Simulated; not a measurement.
Ge:

```
CELL_PARAMETERS angstrom
-1.60842 1.60842 1.87318
1.60842 -1.60842 1.87318
1.60842 1.60842 -1.87318
ATOMIC_POSITIONS crystal
Ge 0.50000 0.50000 0.00000
```

The cell was built by a generator and needn't be a form met in nature.

* Program: an electronic-structure code
* Task: relaxation of cell and atoms
* Functional: BLYP
* Dispersion: D4
* Potentials or basis: built-in PAW
* Cutoff: 420 eV (not typed: the program's choice for these potentials)
* k mesh: 12 × 12 × 12
* Occupations: fermi-dirac, width 0.05 eV
* Spin: no spin polarisation

At the start: volume 19.38 Å³/atom.

Problem. How do energy, volume and symmetry change on relaxing?

Solution. It ends after 11 steps and the volume is 22.50 Å³/atom (+16.1 %); space group I4/mmm (No. 139, to 0.05 Å).

Step by step:
```tsv
step	energy change (eV)	largest force (eV/Å)	volume (Å³)
1	0.0000	0.0000	19.38
2	-0.0079	0.0000	19.99
3	-0.2613	0.0000	22.69
4	-0.2640	0.0000	22.60
5	-0.2655	0.0000	22.45
6	-0.2658	0.0000	22.50
7	-0.2659	0.0000	22.50
8	-0.2660	0.0000	22.50
9	-0.2672	0.0000	22.50
10	-0.2672	0.0000	22.50
11	-0.2672	0.0000	22.50
```

Final structure:
```
Ge
1.0
    -1.66713    1.66713    2.02371
     1.66713   -1.66713    2.02371
     1.66713    1.66713   -2.02371
Ge
1
Direct
  0.50000 0.50000 0.00000
```

Caveat: the volume moved by over 15 %; the plane-wave basis is chosen anew once the cell has moved, so the energies of steps on either side of that aren't comparable; pairwise dispersion overbinds metals, which lowers pressure and volume; the PAW data sets come from PBE, with cores solved anew for the run's functional, which leaves a small shift of forces and pressure.

Run time: the BLYP+D4 cell relaxation behind this took 16 s of wall time on 2 threads of Arm Neoverse V2, with a peak memory of 0.33 GiB. Launch command: `dft run input.yaml --threads 2 --pin off --max-ram 5632MiB --backend cpu --events-out ev --progress --plain --runs-dir out`. The host was shared, and the program was a development build.
